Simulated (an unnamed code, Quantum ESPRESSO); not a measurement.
# Band line-up of the BeTe/ZnSe(110) superlattice, 5 + 5 layers, a = 5.586 Å, part 2 of 7

Wanted: the band alignment of the BeTe/ZnSe(110) superlattice, 5 + 5 layers, a = 5.586 Å.

Quantum ESPRESSO 7.5; plane-wave DFT, LDA, GBRV ultrasoft pseudopotentials; cross-check by the unnamed code with PAW datasets.

So far. Step 3 (SCF with pw.x of bulk BeTe): The run needed 7 iterations to bring the estimated error under 1e-07 Ry.

### 4. Band structure of bulk BeTe

The density is frozen and the levels are solved along a path.

a.bands.in reads:

```
&control
  prefix = 'a.bands'
  outdir = './out'
  pseudo_dir = './pseudo'
  calculation = 'bands'
/
&system
  ibrav = 0
  nat = 4
  ntyp = 2
  ecutwfc = 40
  ecutrho = 200
  occupations = 'smearing'
  smearing = 'fd'
  degauss = 0.002
  nbnd = 18
/
&electrons
  conv_thr = 1e-07
  mixing_beta = 0.5
  electron_maxstep = 120
/
ATOMIC_SPECIES
  Be  9.0122  be_lda_v1.4.uspp.F.UPF
  Te  127.6000  te_lda_v1.uspp.F.UPF
CELL_PARAMETERS angstrom
  5.58600000000000 0.00000000000000 0.00000000000000
  0.00000000000000 3.94989847970805 0.00000000000000
  0.00000000000000 0.00000000000000 3.94989847970805
ATOMIC_POSITIONS crystal
  Be  0.000000000000 0.000000000000 0.000000000000
  Te  0.250000000000 0.500000000000 0.000000000000
  Be  0.500000000000 0.500000000000 0.500000000000
  Te  0.750000000000 0.000000000000 0.500000000000
K_POINTS crystal_b
6
  0.0000000000 0.0000000000 0.0000000000 20
  1.0000000000 0.0000000000 0.0000000000 1
  0.0000000000 0.0000000000 0.0000000000 20
  0.5000000000 0.0000000000 0.5000000000 1
  0.0000000000 0.0000000000 0.0000000000 20
  0.0000000000 0.5000000000 0.5000000000 1
```

On the command line:

```bash
cp -r out/a.save out/a.bands.save
cp out/a.xml out/a.bands.xml
OMP_NUM_THREADS=1 mpirun -n 4 pw.x -nk 4 -in a.bands.in > a.bands.out
```

Log:

```text
[banner, memory and clock lines left out]
Program PWSCF v.7.5 starts

          URL

     Atomic positions and unit cell read from directory:
     ./out/a.bands.save/

     Found identity + ( -0.5000 -0.5000 -0.5000) symmetry
     This is a supercell, fractional translations are disabled
     Message from routine setup:
     using ibrav=0 with symmetry is DISCOURAGED, use correct ibrav instead

     G-vector sticks info

     bravais-lattice index     =            0
     lattice parameter (alat)  =      10.5560  a.u.
     unit-cell volume          =     588.1247 (a.u.)^3
     number of atoms/cell      =            4
     number of atomic types    =            2
     number of electrons       =        20.00
     number of Kohn-Sham states=           18
     kinetic-energy cutoff     =      40.0000  Ry
     charge density cutoff     =     200.0000  Ry
     Exchange-correlation= SLA  PZ   NOGX NOGC
                           (   1   1   0   0   0   0   0)

     celldm(1)=  10.556010  celldm(2)=   0.000000  celldm(3)=   0.000000
     celldm(4)=   0.000000  celldm(5)=   0.000000  celldm(6)=   0.000000

     crystal axes: (cart. coord. in units of alat)
               a(1) = (   1.000000   0.000000   0.000000 )
               a(2) = (   0.000000   0.707107   0.000000 )
               a(3) = (   0.000000   0.000000   0.707107 )

     reciprocal axes: (cart. coord. in units 2 pi/alat)
               b(1) = (  1.000000  0.000000  0.000000 )
               b(2) = (  0.000000  1.414214  0.000000 )
               b(3) = (  0.000000  0.000000  1.414214 )

     PseudoPot. # 1 for Be read from file:
     ./pseudo/be_lda_v1.4.uspp.F.UPF
     Pseudo is Ultrasoft, Zval =  4.0
     Generated by new atomic code, or converted to UPF format
     Using radial grid of  769 points,  6 beta functions with:
                l(1) =   0
                l(2) =   0
                l(3) =   0
                l(4) =   1
                l(5) =   1
                l(6) =   2
     Q(r) pseudized with 10 coefficients,  rinner =    1.000   1.000   1.000
                                                       1.000   1.000

     PseudoPot. # 2 for Te read from file:
     ./pseudo/te_lda_v1.uspp.F.UPF
     Pseudo is Ultrasoft + core correction, Zval =  6.0
     Generated by new atomic code, or converted to UPF format
     Using radial grid of  891 points,  5 beta functions with:
                l(1) =   0
                l(2) =   0
                l(3) =   1
                l(4) =   1
                l(5) =   2
     Q(r) pseudized with  6 coefficients,  rinner =    1.800   1.800   1.800
                                                       1.800   1.800

     atomic species   valence    mass     pseudopotential
     Be                4.00     9.01220     Be( 1.00)
     Te                6.00   127.60000     Te( 1.00)

      8 Sym. Ops. (no inversion) found

   Cartesian axes

     site n.     atom                  positions (alat units)
         1        Be     tau(   1) = (   0.0000000   0.0000000   0.0000000  )
         2        Te     tau(   2) = (   0.2500000   0.3535534   0.0000000  )
         3        Be     tau(   3) = (   0.5000000   0.3535534   0.3535534  )
         4        Te     tau(   4) = (   0.7500000   0.0000000   0.3535534  )

     number of k points=    63  Fermi-Dirac smearing, width (Ry)=  0.0020
                       cart. coord. in units 2pi/alat
        k(    1) = (   0.0000000   0.0000000   0.0000000), wk =   0.0317460
        k(    2) = (   0.0500000   0.0000000   0.0000000), wk =   0.0317460
        k(    3) = (   0.1000000   0.0000000   0.0000000), wk =   0.0317460
        k(    4) = (   0.1500000   0.0000000   0.0000000), wk =   0.0317460
        k(    5) = (   0.2000000   0.0000000   0.0000000), wk =   0.0317460
        k(    6) = (   0.2500000   0.0000000   0.0000000), wk =   0.0317460
        k(    7) = (   0.3000000   0.0000000   0.0000000), wk =   0.0317460
        k(    8) = (   0.3500000   0.0000000   0.0000000), wk =   0.0317460
        k(    9) = (   0.4000000   0.0000000   0.0000000), wk =   0.0317460
        k(   10) = (   0.4500000   0.0000000   0.0000000), wk =   0.0317460
        k(   11) = (   0.5000000   0.0000000   0.0000000), wk =   0.0317460
        k(   12) = (   0.5500000   0.0000000   0.0000000), wk =   0.0317460
        k(   13) = (   0.6000000   0.0000000   0.0000000), wk =   0.0317460
        k(   14) = (   0.6500000   0.0000000   0.0000000), wk =   0.0317460
        k(   15) = (   0.7000000   0.0000000   0.0000000), wk =   0.0317460
        k(   16) = (   0.7500000   0.0000000   0.0000000), wk =   0.0317460
        k(   17) = (   0.8000000   0.0000000   0.0000000), wk =   0.0317460
        k(   18) = (   0.8500000   0.0000000   0.0000000), wk =   0.0317460
        k(   19) = (   0.9000000   0.0000000   0.0000000), wk =   0.0317460
        k(   20) = (   0.9500000   0.0000000   0.0000000), wk =   0.0317460
        k(   21) = (   1.0000000   0.0000000   0.0000000), wk =   0.0317460
        k(   22) = (   0.0000000   0.0000000   0.0000000), wk =   0.0317460
        k(   23) = (   0.0250000   0.0000000   0.0353553), wk =   0.0317460
        k(   24) = (   0.0500000   0.0000000   0.0707107), wk =   0.0317460
        k(   25) = (   0.0750000   0.0000000   0.1060660), wk =   0.0317460
        k(   26) = (   0.1000000   0.0000000   0.1414214), wk =   0.0317460
        k(   27) = (   0.1250000   0.0000000   0.1767767), wk =   0.0317460
        k(   28) = (   0.1500000   0.0000000   0.2121320), wk =   0.0317460
        k(   29) = (   0.1750000   0.0000000   0.2474874), wk =   0.0317460
        k(   30) = (   0.2000000   0.0000000   0.2828427), wk =   0.0317460
        k(   31) = (   0.2250000   0.0000000   0.3181981), wk =   0.0317460
        k(   32) = (   0.2500000   0.0000000   0.3535534), wk =   0.0317460
        k(   33) = (   0.2750000   0.0000000   0.3889087), wk =   0.0317460
        k(   34) = (   0.3000000   0.0000000   0.4242641), wk =   0.0317460
        k(   35) = (   0.3250000   0.0000000   0.4596194), wk =   0.0317460
        k(   36) = (   0.3500000   0.0000000   0.4949747), wk =   0.0317460
        k(   37) = (   0.3750000   0.0000000   0.5303301), wk =   0.0317460
        k(   38) = (   0.4000000   0.0000000   0.5656854), wk =   0.0317460
        k(   39) = (   0.4250000   0.0000000   0.6010408), wk =   0.0317460
        k(   40) = (   0.4500000   0.0000000   0.6363961), wk =   0.0317460
        k(   41) = (   0.4750000   0.0000000   0.6717514), wk =   0.0317460
        k(   42) = (   0.5000000   0.0000000   0.7071068), wk =   0.0317460
        k(   43) = (   0.0000000   0.0000000   0.0000000), wk =   0.0317460
        k(   44) = (   0.0000000   0.0353553   0.0353553), wk =   0.0317460
[...]
5.0290   5.0291   7.9002   8.9163   9.5898   9.6499   9.6499  11.5233
    13.4864  13.6118

          k = 0.2000 0.0000 0.2828 (  2522 PWs)   bands (ev):

   -93.1457 -93.1454  -6.6719  -5.3730   0.6262   2.1635   2.8509   3.1644
     4.9372   4.9372   8.0289   8.8741   9.7647   9.7647  10.0412  11.9273
    13.0287  13.2065

          k = 0.2250 0.0000 0.3182 (  2515 PWs)   bands (ev):

   -93.1457 -93.1454  -6.5790  -5.4130   0.5870   2.2387   2.4440   3.2688
     4.8468   4.8468   8.1653   8.8315   9.8637   9.8638  10.5240  12.3091
    12.5641  12.7995

          k = 0.2500 0.0000 0.3536 (  2507 PWs)   bands (ev):

   -93.1457 -93.1453  -6.4791  -5.4522   0.5108   2.0509   2.3766   3.3812
     4.7599   4.7599   8.3091   8.7897   9.9421   9.9421  11.0302  12.1012
    12.3985  12.6574

          k = 0.2750 0.0000 0.3889 (  2505 PWs)   bands (ev):

   -93.1456 -93.1453  -6.3738  -5.4898   0.4118   1.6757   2.5624   3.4999
     4.6780   4.6780   8.4585   8.7496   9.9979   9.9979  11.5407  11.6583
    12.0101  12.9579

          k = 0.3000 0.0000 0.4243 (  2515 PWs)   bands (ev):

   -93.1457 -93.1453  -6.2652  -5.5250   0.3034   1.3223   2.7816   3.6224
     4.6024   4.6024   8.6100   8.7121  10.0318  10.0318  11.2048  11.6401
    12.0831  13.1938

          k = 0.3250 0.0000 0.4596 (  2523 PWs)   bands (ev):

   -93.1458 -93.1454  -6.1557  -5.5571   0.1951   0.9946   3.0219   3.7462
     4.5340   4.5340   8.6778   8.7562  10.0469  10.0470  10.7938  11.2938
    12.5970  13.3531

          k = 0.3500 0.0000 0.4950 (  2518 PWs)   bands (ev):

   -93.1458 -93.1453  -6.0485  -5.5858   0.0932   0.6965   3.2726   3.8677
     4.4736   4.4736   8.6473   8.8833  10.0479  10.0479  10.4254  10.9766
    13.0643  13.4407

          k = 0.3750 0.0000 0.5303 (  2500 PWs)   bands (ev):

   -93.1456 -93.1453  -5.9470  -5.6106   0.0020   0.4324   3.5233   3.9830
     4.4217   4.4217   8.6209   8.9637  10.0395  10.0395  10.1306  10.6937
    13.4203  13.4765

          k = 0.4000 0.0000 0.5657 (  2503 PWs)   bands (ev):

   -93.1456 -93.1453  -5.8553  -5.6311  -0.0755   0.2070   3.7625   4.0875
     4.3788   4.3788   8.5989   8.9552   9.9543  10.0262  10.0263  10.4510
    13.4824  13.5947

          k = 0.4250 0.0000 0.6010 (  2502 PWs)   bands (ev):

   -93.1456 -93.1453  -5.7777  -5.6473  -0.1375   0.0249   3.9764   4.1762
     4.3451   4.3451   8.5816   8.8493   9.9085  10.0120  10.0120  10.2541
    13.4748  13.6040

          k = 0.4500 0.0000 0.6364 (  2487 PWs)   bands (ev):

   -93.1455 -93.1452  -5.7184  -5.6590  -0.1826  -0.1092   4.1487   4.2440
     4.3209   4.3209   8.5692   8.7084   9.9353   9.9997   9.9998  10.1085
    13.4638  13.5403

          k = 0.4750 0.0000 0.6718 (  2487 PWs)   bands (ev):

   -93.1455 -93.1452  -5.6811  -5.6660  -0.2100  -0.1915   4.2618   4.2868
     4.3063   4.3063   8.5616   8.5993   9.9729   9.9916   9.9916  10.0190
    13.4552  13.4770

          k = 0.5000 0.0000 0.7071 (  2520 PWs)   bands (ev):

   -93.1457 -93.1454  -5.6684  -5.6684  -0.2192  -0.2192   4.3014   4.3014
     4.3014   4.3015   8.5591   8.5591   9.9887   9.9887   9.9887   9.9887
    13.4520  13.4521

          k = 0.0000 0.0000 0.0000 (  2477 PWs)   bands (ev):

   -93.1455 -93.1452  -7.0472  -5.1668   0.2641   2.7435   2.7435   5.4509
     5.4509   5.4509   7.2288   8.0189   9.0364   9.0364   9.0364   9.3665
    14.2271  15.3771

          k = 0.0000 0.0354 0.0354 (  2491 PWs)   bands (ev):

   -93.1456 -93.1453  -7.0390  -5.1659   0.2727   2.7185   2.7243   5.3920
     5.4149   5.4149   7.2788   8.0641   9.0058   9.0855   9.0855   9.4417
    14.2503  15.3238

          k = 0.0000 0.0707 0.0707 (  2499 PWs)   bands (ev):

   -93.1457 -93.1453  -7.0145  -5.1632   0.2982   2.6465   2.6702   5.2264
     5.3131   5.3131   7.4253   8.1968   8.9377   9.2266   9.2266   9.6315
    14.3066  15.1590

          k = 0.0000 0.1061 0.1061 (  2511 PWs)   bands (ev):

   -93.1457 -93.1453  -6.9739  -5.1591   0.3402   2.5352   2.5901   4.9789
     5.1599   5.1599   7.6595   8.4093   8.8490   9.4449   9.4450   9.8891
    14.3016  14.8620

          k = 0.0000 0.1414 0.1414 (  2517 PWs)   bands (ev):

   -93.1457 -93.1454  -6.9174  -5.1538   0.3978   2.3951   2.4951   4.6760
     4.9719   4.9719   7.9696   8.6910   8.7435   9.7233   9.7234  10.1718
    14.0220  14.4380

          k = 0.0000 0.1768 0.1768 (  2517 PWs)   bands (ev):

   -93.1457 -93.1454  -6.8456  -5.1479   0.4695   2.2374   2.3965   4.3387
     4.7639   4.7639   8.3440   8.6243   9.0308  10.0467  10.0467  10.4269
    13.6691  13.9182

          k = 0.0000 0.2121 0.2121 (  2525 PWs)   bands (ev):

   -93.1458 -93.1454  -6.7591  -5.1420   0.5528   2.0731   2.3039   3.9815
     4.5469   4.5469   8.4958   8.7722   9.4179  10.4031  10.4031  10.5851
    13.3416  13.4391

          k = 0.0000 0.2475 0.2475 (  2513 PWs)   bands (ev):

   -93.1457 -93.1453  -6.6586  -5.1366   0.6430   1.9136   2.2248   3.6146
     4.3289   4.3289   8.3620   9.2447   9.8413  10.5828  10.7836  10.7836
    12.7386  13.0725

          k = 0.0000 0.2828 0.2828 (  2517 PWs)   bands (ev):

   -93.1458 -93.1453  -6.5453  -5.1323   0.7313   1.7725   2.1646   3.2448
     4.1157   4.1157   8.2267   9.7522  10.2864  10.4178  11.1817  11.1817
    12.1315  12.5542

          k = 0.0000 0.3182 0.3182 (  2515 PWs)   bands (ev):

   -93.1458 -93.1453  -6.4205  -5.1296   0.8014   1.6694   2.1271   2.8773
     3.9114   3.9114   8.0931  10.1490  10.2773  10.7183  11.5445  11.5922
    11.5922  12.0764

          k = 0.0000 0.3536 0.3536 (  2515 PWs)   bands (ev):

   -93.1459 -93.1452  -6.2858  -5.1286   0.8295   1.6301   2.1143   2.5163
     3.7190   3.7190   7.9638   9.8368  10.6587  10.9636  11.1421  11.8154
    12.0111  12.0112

          k = 0.0000 0.3889 0.3889 (  2511 PWs)   bands (ev):

   -93.1458 -93.1453  -6.1434  -5.1296   0.8014   1.6694   2.1271   2.1655
     3.5406   3.5406   7.8408   9.5188  10.2773  10.7183  11.5445  12.0764
    12.4351  12.4351

          k = 0.0000 0.4243 0.4243 (  2505 PWs)   bands (ev):

   -93.1457 -93.1453  -5.9959  -5.1323   0.7313   1.7725   1.8289   2.1646
     3.3779   3.3779   7.7256   9.2157   9.7522  10.2864  12.1315  12.5542
    12.8608  12.8608

          k = 0.0000 0.4596 0.4596 (  2512 PWs)   bands (ev):

   -93.1457 -93.1453  -5.8465  -5.1366   0.6429   1.5105   1.9136   2.2248
     3.2321   3.2322   7.6195   8.9388   9.2447   9.8413  12.7386  13.0725
    13.2846  13.2847

          k = 0.0000 0.4950 0.4950 (  2516 PWs)   bands (ev):

   -93.1458 -93.1454  -5.6993  -5.1420   0.5528   1.2151   2.0732   2.3039
     3.1043   3.1043   7.5235   8.6946   8.7722   9.4180  13.3416  13.5901
    13.7022  13.7022

          k = 0.0000 0.5303 0.5303 (  2504 PWs)   bands (ev):

   -93.1457 -93.1453  -5.5589  -5.1479   0.4695   0.9482   2.2374   2.3965
     2.9950   2.9951   7.4389   8.3440   8.4866   9.0309  13.9182  14.0828
    14.1070  14.1070

          k = 0.0000 0.5657 0.5657 (  2512 PWs)   bands (ev):

   -93.1457 -93.1454  -5.4311  -5.1538   0.3978   0.7160   2.3952   2.4951
     2.9050   2.9050   7.3665   7.9696   8.3168   8.6910  14.4379  14.4892
    14.4892  14.5257

          k = 0.0000 0.6010 0.6010 (  2518 PWs)   bands (ev):

   -93.1457 -93.1454  -5.3220  -5.1591   0.3402   0.5252   2.5352   2.5900
     2.8345   2.8346   7.3079   7.6595   8.1855   8.4093  14.8336  14.8336
    14.8620  14.8927

          k = 0.0000 0.6364 0.6364 (  2518 PWs)   bands (ev):

   -93.1457 -93.1454  -5.2381  -5.1632   0.2982   0.3825   2.6465   2.6702
     2.7840   2.7840   7.2645   7.4253   8.0926   8.1969  15.1171  15.1171
    15.1589  15.1621

          k = 0.0000 0.6718 0.6718 (  2498 PWs)   bands (ev):

   -93.1456 -93.1453  -5.1850  -5.1659   0.2727   0.2941   2.7185   2.7243
     2.7536   2.7536   7.2378   7.2788   8.0373   8.0641  15.3086  15.3086
    15.3237  15.3250

          k = 0.0000 0.7071 0.7071 (  2468 PWs)   bands (ev):

   -93.1455 -93.1451  -5.1668  -5.1668   0.2641   0.2641   2.7434   2.7435
     2.7435   2.7435   7.2288   7.2288   8.0189   8.0189  15.3771  15.3771
    15.3771  15.3771

     XML data file, pseudopotentials, collected wavefunctions

```

This step gave:

```
valence top, on the run's zero       : 5.451 eV
conduction bottom, on the run's zero : 7.229 eV
gap by band count                    : 1.778 eV
```

Band numbers count within the set of bands kept for display; the cell holds two formula units, so the X point along 001 folds onto the zone centre. Electronic bands along the path, in eV, zero at the Fermi level, which the smearing puts inside the gap; v1 is the highest filled band, c1 the lowest empty one:

```
  point     v4     v3     v2     v1    c1    c2    c3    c4
      L  -2.39  -2.39  -2.39  -2.39  1.87  1.87  3.30  3.30
halfway  -4.32  -3.31  -1.93  -1.93  1.62  2.10  3.25  3.25
      Γ  -3.95  -1.24  -1.24  -1.24  0.54  1.33  2.34  2.34
halfway  -4.58  -4.18  -2.97  -2.97  1.27  3.14  3.97  4.27
      X  -3.95  -3.95  -3.95  -3.95  0.54  0.54  1.33  1.33
```

### 5. Electrostatic potential of bulk BeTe

plot_num = 11 writes the bare and Hartree potential, whose mean serves as the common reference.

a.pot.in reads:

```
&inputpp
  prefix = 'a'
  outdir = './out'
  filplot = 'a.pot.dat'
  plot_num = 11
/
```

On the command line:

```bash
OMP_NUM_THREADS=1 mpirun -n 4 pp.x -in a.pot.in > a.pot.out
```

Log:

```text
[banner, memory and clock lines left out]
Program POST-PROC v.7.5 starts

          URL

     ./out/a.save/

     IMPORTANT: XC functional enforced from input :
     Exchange-correlation= PZ
                           (   1   1   0   0   0   0   0)
     Any further DFT definition will be discarded
     Please, verify this is what you really want

     Calling punch_plot, plot_num =  11
     Writing data to file  a.pot.dat
     Message from routine chdens:
     namelist plot not found or invalid, exiting
```

Electrostatic potential energy of an electron; zero at the Fermi level, which the smearing puts inside the gap. Table of potential energy, planar mean by z:

```
z (Å)  potential energy, planar mean (eV)
 0.00                                9.08
 0.22                                7.88
 0.33                                6.55
 0.55                                3.28
 0.77                               0.336
 0.88                              -0.564
 1.10                              -0.564
 1.32                                1.66
 1.43                                3.28
 1.65                                6.55
 1.87                                8.76
 1.97                                9.08
 2.19                                7.88
 2.41                                4.96
 2.52                                3.28
 2.74                               0.336
 2.96                              -0.910
 3.07                              -0.564
 3.29                                1.66
 3.51                                4.96
 3.62                                6.55
 3.84                                8.76
```

### 6. Macroscopic average of bulk BeTe

average.x takes the planar mean and smooths it over a window of one repeat.

a.avg.in reads:

```
1
a.pot.dat
1.0
40
3
7.4642263467
```

On the command line:

```bash
OMP_NUM_THREADS=1 average.x < a.avg.in > a.avg.out
```

Log:

```text
[banner, memory and clock lines left out]
Program AVERAGE v.7.5 starts

          URL

     Reading header from file  a.pot.dat
     Reading data from file  a.pot.dat
     Output written to file avg.dat

[...]
```

Numbers from this step:

* average.x's running mean over the crystal, on the run's own zero: 10.80 eV
* mean potential by an exact Fourier window over the crystal, on the run's own zero: 10.80 eV

Electrostatic potential energy of an electron; zero at the Fermi level, which the smearing puts inside the gap; window 3.9499 Å. The potential energy, running mean stays at 4.11 eV for z from 0 to 3.85 Å.

(Part 2 of 7 ends here.)

[Logs are printed without paths, hosts, clocks, repeated set-up lines and the standing remarks that a program may print on its own settings, such as how far it seeks lower states.]

[Hosts, paths, dates, database ids (printed as entryN), source tags and the programs' standing remarks are cut or masked in the printed files.]

[Maps of the electrostatic potential energy from the unnamed code leave out the sawtooth potential of an applied field or a dipole correction, so their vacuum need not be flat; planar profiles and work functions include it.]
